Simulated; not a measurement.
Level of theory: DFT PBE, scalar-relativistic, plane waves, PAW. All cells share a 420 eV cutoff and Γ-centred k meshes spaced at most about 0.3 Å⁻¹ (about 0.25 or finer for metals, 2π included). No spin polarisation in the final relaxations.

Temperature and zero-point effects are left out.

Compare these two cells of Al2InSb3, each relaxed at this level.

A.

```yaml
crystal:
  lattice:
    - [-2.24537, 2.24537, 9.55460]
    - [2.24537, -2.24537, 9.55460]
    - [2.24537, 2.24537, -9.55460]
  atoms:
    - { symbol: Al, position: [0.66992, 0.66992, 0.00000] }
    - { symbol: Al, position: [0.33008, 0.33008, 0.00000] }
    - { symbol: In, position: [0.00000, 0.00000, 0.00000] }
    - { symbol: Sb, position: [0.59091, 0.09091, 0.50000] }
    - { symbol: Sb, position: [0.25000, 0.75000, 0.50000] }
    - { symbol: Sb, position: [0.90909, 0.40909, 0.50000] }
```

B.

```yaml
crystal:
  lattice:
    - [5.85368, 0.00000, 0.00000]
    - [0.00000, 8.92370, 0.00000]
    - [0.00000, 0.00000, 3.02937]
  atoms:
    - { symbol: Al, position: [0.00000, 0.66514, 0.27617] }
    - { symbol: Al, position: [0.00000, 0.33486, 0.27617] }
    - { symbol: In, position: [0.00000, 0.00000, 0.76990] }
    - { symbol: Sb, position: [0.50000, 0.00000, 0.06725] }
    - { symbol: Sb, position: [0.50000, 0.66725, 0.18026] }
    - { symbol: Sb, position: [0.50000, 0.33275, 0.18026] }
```

**Question.** Which form is favoured at zero pressure, and by what margin per atom?

**Answer.** A is lower, by 0.33 eV/atom. A has Al and In ordered on zinc blende sites, space group I-4m2 (No. 119), 32.1 Å³/atom and a gap of 0.56 eV on its mesh; B has space group Pmm2 (No. 25), 26.4 Å³/atom and no gap. Counting Sb atoms around Al and In (those within 1.25 times the shortest such distance or 1.15 times the sum of covalent radii, 1.27 where that leaves under three; a plus sign parts nearer from farther groups), A has Al 4, In 4 and B has Al 2, In 2+2. B holds Sb–Sb nets (shortest 2.98 Å); in A the shortest Sb–Sb distance is 4.40 Å. The lower one is the more open, so pressure narrows the difference. Both come from invented guesses.

These runs have no spin–orbit coupling, which can matter for Sb. Kohn–Sham gaps at this level usually fall short of measured ones. The missing spin–orbit coupling can work the other way here. Cells relaxed within their symmetry can be saddle points.

Of two of the runs behind this (PBE cell relaxation; inputs of 6 atoms), the shorter needed 11 min of wall time and the longer 13 min, on one thread of Intel Xeon at 2.5 GHz (Skylake/Cascade Lake). Launch command: `dft run input.yaml --threads 1 --pin off --max-ram 2560MiB --backend cpu --events-out ev --progress --plain --runs-dir out`. The hosts were shared with other jobs. The program was a development build.
